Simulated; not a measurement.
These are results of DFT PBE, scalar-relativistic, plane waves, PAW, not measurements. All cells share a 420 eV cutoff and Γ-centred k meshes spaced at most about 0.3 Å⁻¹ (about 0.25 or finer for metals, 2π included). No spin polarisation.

Temperature and zero-point effects are left out.

Compare these two cells of TaAl4, each relaxed at this level.

A.

```
CELL_PARAMETERS angstrom
-3.11843 3.11843 2.89678
3.11843 -3.11843 2.89678
3.11843 3.11843 -2.89678
ATOMIC_POSITIONS crystal
Ta 0.97929 0.97929 0.00000
Al 0.01902 0.49166 0.00000
Al 0.49166 0.01902 0.00000
Al 0.49166 0.49166 0.47264
Al 0.01902 0.01902 0.52736
```

B.

```
CELL_PARAMETERS angstrom
5.38752 0.00000 0.00000
0.00000 5.38752 0.00000
0.00000 0.00000 6.37722
ATOMIC_POSITIONS crystal
Ta 0.50000 0.50000 0.00000
Ta 0.00000 0.00000 0.00000
Al 0.68963 0.81037 0.30116
Al 0.81037 0.31037 0.30116
Al 0.18963 0.31037 0.69884
Al 0.81037 0.68963 0.69884
Al 0.68963 0.18963 0.69884
Al 0.31037 0.81037 0.69884
Al 0.31037 0.18963 0.30116
Al 0.18963 0.68963 0.30116
```

Task: Which would you expect to be lower, and how large is the difference?

Result: B is lower, by 39 meV/atom. A has space group I4mm (No. 107), 22.5 Å³/atom and no gap on its mesh; B has space group P4/nbm (No. 125), 18.5 Å³/atom and no gap. Counting all near atoms (those within 1.25 times the shortest distance at each site; a plus sign parts nearer from farther groups), A has Ta 8, Al 6 and B has Ta 8, Al 8+2. The denser one is the lower, and pressure would at first widen the difference. Even the lower one lies +0.22 eV/atom against the reference forms of the elements (uncorrected), so neither is stable at this level. Origin: A, invented, then shaken at random and relaxed again; B, invented. The lowest form computed isn't among them: it has Ta and Al ordered on fcc sites, space group R-3m (No. 166), 17.0 Å³/atom and lies 255 meV/atom below the best shown.

Spin–orbit coupling, which can matter for Ta, is left out. Cells relaxed within their symmetry can be saddle points. Some candidate types were left out of the draw beforehand, so a known form may be missing.
